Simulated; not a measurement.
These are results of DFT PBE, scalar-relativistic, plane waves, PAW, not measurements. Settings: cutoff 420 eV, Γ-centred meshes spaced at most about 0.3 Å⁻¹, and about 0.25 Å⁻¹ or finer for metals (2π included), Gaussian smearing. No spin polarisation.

These are static total energies at zero pressure.

Two forms of AlIn2As2P were relaxed alike.

A.

```yaml
crystal:
  lattice:
    - [5.07253, 0.00000, 0.00000]
    - [0.00000, 5.07253, 0.00000]
    - [0.00000, 0.00000, 5.74068]
  atoms:
    - { symbol: Al, position: [0.00000, 0.00000, 0.50000] }
    - { symbol: In, position: [0.50000, 0.50000, 0.25915] }
    - { symbol: In, position: [0.50000, 0.50000, 0.74085] }
    - { symbol: P, position: [0.00000, 0.00000, 0.00000] }
    - { symbol: As, position: [0.00000, 0.50000, 0.00000] }
    - { symbol: As, position: [0.50000, 0.00000, 0.00000] }
```

B.

```yaml
crystal:
  lattice:
    - [5.12568, 0.00000, 0.00000]
    - [-2.56284, 4.43897, 0.00000]
    - [0.00000, 0.00000, 5.53939]
  atoms:
    - { symbol: Al, position: [0.00000, 0.00000, 0.50000] }
    - { symbol: In, position: [0.66667, 0.33333, 0.00000] }
    - { symbol: In, position: [0.33333, 0.66667, 0.00000] }
    - { symbol: P, position: [0.00000, 0.00000, 0.00000] }
    - { symbol: As, position: [0.66667, 0.33333, 0.50000] }
    - { symbol: As, position: [0.33333, 0.66667, 0.50000] }
```

**Question.** Which form is favoured at zero pressure, and by what margin per atom?

**Answer.** B is lower, by 199 meV/atom. A has space group P4/mmm (No. 123), 24.6 Å³/atom and no gap on its mesh; B has space group P6/mmm (No. 191), 21.0 Å³/atom and no gap. Counting As or P atoms around Al and In (for each partner element, those within 1.25 times its shortest distance or 1.15 times the sum of covalent radii, where it is the nearest in units of that sum or under 1.3; the shortest distance is added where it is long for a bond), A has Al 2 from 2.9 Å, In 4 and B has Al 8 from 2.8 Å, In 5. The denser one is the lower, and pressure would at first widen the difference. Even the lower one lies +0.11 eV/atom against the reference forms of the elements (uncorrected), so neither is stable at this level. Both come from invented guesses.

Cells relaxed within their symmetry can be saddle points.
